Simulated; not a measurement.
System: H5PbCI3N2, a cell derived from the structure in space group 25 by a strain and random displacements, 12 atoms in the cell.

All numbers below come from a development build, PBE, all-electron LAPW, scalar-relativistic with a first-order correction to Dirac's equation for the inner shells, point nucleus.

k-mesh 2×2×2 Γ-centred; Fermi–Dirac smearing of 0.15 eV; no spin polarisation; no spin–orbit coupling.

```yaml
crystal:
  lattice:
    - [0.07393, -0.04402, 6.34621]
    - [6.45584, 0.10596, 0.07551]
    - [0.10619, 6.45704, -0.04507]
  atoms:
    - { symbol: H, position: [0.50052, 0.51052, 0.16602] }
    - { symbol: H, position: [0.49540, 0.50020, 0.76013] }
    - { symbol: H, position: [0.93079, 0.49286, 0.96291] }
    - { symbol: H, position: [0.75380, 0.50257, 0.65372] }
    - { symbol: H, position: [0.75057, 0.50004, 0.27082] }
    - { symbol: Pb, position: [0.20938, 0.00466, 0.46143] }
    - { symbol: C, position: [0.75826, 0.50097, 0.96095] }
    - { symbol: I, position: [0.21422, 0.00745, 0.96310] }
    - { symbol: I, position: [0.70195, 0.00286, 0.46212] }
    - { symbol: I, position: [0.15675, 0.49774, 0.47069] }
    - { symbol: N, position: [0.65875, 0.50358, 0.78399] }
    - { symbol: N, position: [0.65969, 0.50515, 0.15144] }
```
Lattice in Å, positions in fractions of it.

Forces on the other atoms:

```tsv
atom	Fx (eV/Å)	Fy (eV/Å)	Fz (eV/Å)
H1	0.003	0.021	-0.040
H2	0.086	0.233	0.893
H3	0.074	0.029	-0.173
H4	-0.018	0.579	-0.562
H5	-0.038	2.546	1.750
Pb6	-0.012	-0.048	0.136
I8	0.015	0.018	0.024
I9	-0.001	0.035	-0.063
N11	-0.106	-1.201	-0.121
N12	-0.052	-5.443	-0.068
```

Problem. What forces (eV/Å) act on C7 and I10, and what is the pressure?

Solution. C7: (0.039, 3.174, -1.641); I10: (0.011, 0.058, -0.135). The pressure is 0.91 GPa.

The k-mesh is modest, so these values aren't fully converged in k. Spin–orbit coupling is left out, which matters for 6p elements such as Tl, Pb and Bi.
